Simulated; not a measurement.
# Trial structures and their relaxed properties

Theory: DFT r2SCAN, scalar-relativistic, plane waves, PAW. All cells share a 500 eV cutoff and Γ-centred k meshes spaced at most 0.3 Å⁻¹ (0.19 for metals, 2π included).

Each formula was placed on the sites of the named type and relaxed at zero pressure without lowering the symmetry. No run is spin-polarised. The smearing is 0.1 eV for metals and 0.01 to 0.02 eV otherwise. Formation energies are uncorrected and refer to the elements' standard structures at the same level (Cl₂ as a molecule).

The k mesh leaves about 4 meV/atom of noise in metals. Spin–orbit coupling is left out.

```
formula started on type final group a or a / b (Å) c (Å) V (Å³/atom) E over elements (eV/atom) gap on mesh (eV)
  Te3Se anti-ReO3        Pm-3m               ?      ?            ?                       0.72              0.00
  Ir2Cl fluorite Fm-3m            5.75   5.75         15.8                       1.66              0.00
  Te3Se Cu3Au (L1_2) Pm-3m            4.72   4.72         26.2                       0.60              0.00
  ZrSb2         fluorite Fm-3m            7.01   7.01         28.7                          ?              0.00
   KBr3     Cu3Au (L1_2) Pm-3m            4.92   4.92         29.7                          ?              0.00
  BeCr3              A15        Pm-3n               ?      ?            ?                       0.18              0.00
```

(1) Cell and volume of Te3Se on the anti-ReO3 type?

(2) E over elements (eV/atom) of ZrSb2 on the fluorite type?

(3) E over elements (eV/atom) of KBr3 on the Cu3Au (L1_2) type?

(4) Cell and volume of BeCr3 on the A15 type?

Answers

(1) a = 5.52 Å, c = 5.52 Å, V = 42.1 Å³/atom

(2) -0.21

(3) -0.62

(4) a = 4.37 Å, c = 4.37 Å, V = 10.4 Å³/atom

Cost: 6 runs of about 7.4 core-minutes in all, on Arm Neoverse V2, Arm Neoverse V1, AMD EPYC 7B13 (Zen 3) (shared hosts).